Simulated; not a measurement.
# Relaxation of H2Cl

The start is H2Cl, a borrowed structure type, volume estimated. Where does it settle when we relax cell and atoms, and what is it like there?

Computed, not measured: unnamed code, DFT, PBE, no spin polarisation, plane waves, PAW.

It takes space group Fm-3m (No. 225, cubic). The conventional cell has a = 5.910 Å, b = 5.910 Å, c = 5.910 Å, α = 90.00°, β = 90.00°, γ = 90.00°. H (site symmetry -43m) is surrounded by 4 Cl at 2.56 Å. Around Cl (site symmetry m-3m) lie 8 H at 2.56 Å.

Coordinates:

```cif
data_structure
_symmetry_space_group_name_H-M 'P 1'
_symmetry_Int_Tables_number 1
_cell_length_a 4.1790
_cell_length_b 4.1790
_cell_length_c 4.1790
_cell_angle_alpha 60.000
_cell_angle_beta 60.000
_cell_angle_gamma 60.000
_cell_volume 51.61
loop_
_atom_site_label
_atom_site_type_symbol
_atom_site_fract_x
_atom_site_fract_y
_atom_site_fract_z
_atom_site_occupancy
H1 H 0.25000 0.25000 0.25000 1
H2 H 0.75000 0.75000 0.75000 1
Cl1 Cl 0.00000 0.00000 0.00000 1
```

It starts from an earlier solution of the starting cell (checkpoint.read).

The structure above is the start of the run; the results belong to its end.

| quantity | value |
| --- | --- |
| moves | 5 |
| energy gained | 431.4 meV/atom |
| largest move | 0.00 Å |
| space group (0.01 Å), before / after | Fm-3m / Fm-3m |
| cell | a = 3.357 Å, b = 3.357 Å, c = 3.357 Å, α = 60.00°, β = 60.00°, γ = 60.00° |
| volume | 8.92 Å³/atom (-48.2 %) |
| pressure at the end | 0.00 GPa |
| formation energy (elements from separate runs) | 0.94 eV/atom |
| character | metal |
| density of states, mean within 0.25 eV of the Fermi level | 1.2 per eV per cell |
| Bader charges | H +0.16, Cl -0.31 e |

In words: The volume shrank by 48.2 %, and the atoms end where they began within the cell; the energy fell by 431.4 meV per atom. The run held to 48 symmetry operations, so a lower structure without them is not ruled out. It is a metal; within 0.25 eV of the Fermi level the density of states averages 1.2 per eV per cell, mostly H s (70 %) and Cl p (23 %). By Bader's partition H gives up most (+0.16 e) and Cl takes most (-0.31 e). Against the elements' reference phases (H2 molecule, Cl2 molecule; separate runs with the same functional) the formation energy is 0.94 eV per atom, so at this geometry it is not bound against them.

Limits of this run: an odd count of electrons without spin polarisation forces a partly filled band.

Which input would start the first run of this session?

A: The one that was run. It is one of several that fit.

Contents of input.yaml:

```yaml
crystal:
  lattice:
    - [0.0, 2.954991, 2.954991]
    - [2.954991, 0.0, 2.954991]
    - [2.954991, 2.954991, 0.0]
  atoms:
    - { symbol: H, position: [0.25, 0.25, 0.25] }
    - { symbol: H, position: [0.75, 0.75, 0.75] }
    - { symbol: Cl, position: [0.0, 0.0, 0.0] }
  symmetry: { tolerance: 0.0003 }
kpoints:
  mp_grid: { grid: [10, 10, 10], shift: [0, 0, 0] }
magnetization:
  spin_polarized: false
scf:
  occupations: { method: fermi_dirac }
  lower_state_search: "off"
hamiltonian:
  pseudopotentials: { kind: paw }
  xc: pbe
basis:
  ecutwfc: 420
  fft_grid_basis: typed
relax:
  max_steps: 80
  cell: { p_target: 0.0 }
output:
  forces: true
  stress: true
  eigenvalues: true
  bader: true
  populations: true
  elf: true
  write_potential: true
  volumetric_format: npy
  dos:
    e_range: [-12, 8]
    de: 0.05
    projected: { site_lists: { Cl: [Cl], H: [H] } }
checkpoint:
  read: saved_state
```

The run is started by

```bash
dft run input.yaml --threads 2 --pin off --max-ram 2560MiB --backend cpu --events-out ev --progress --plain --runs-dir out
```

Time and hardware: the run behind this (3 atoms in its input) took 12 s on 2 threads of Arm Neoverse V1, with a peak memory of 0.32 GiB. The host was shared with other jobs. The program was a development build.
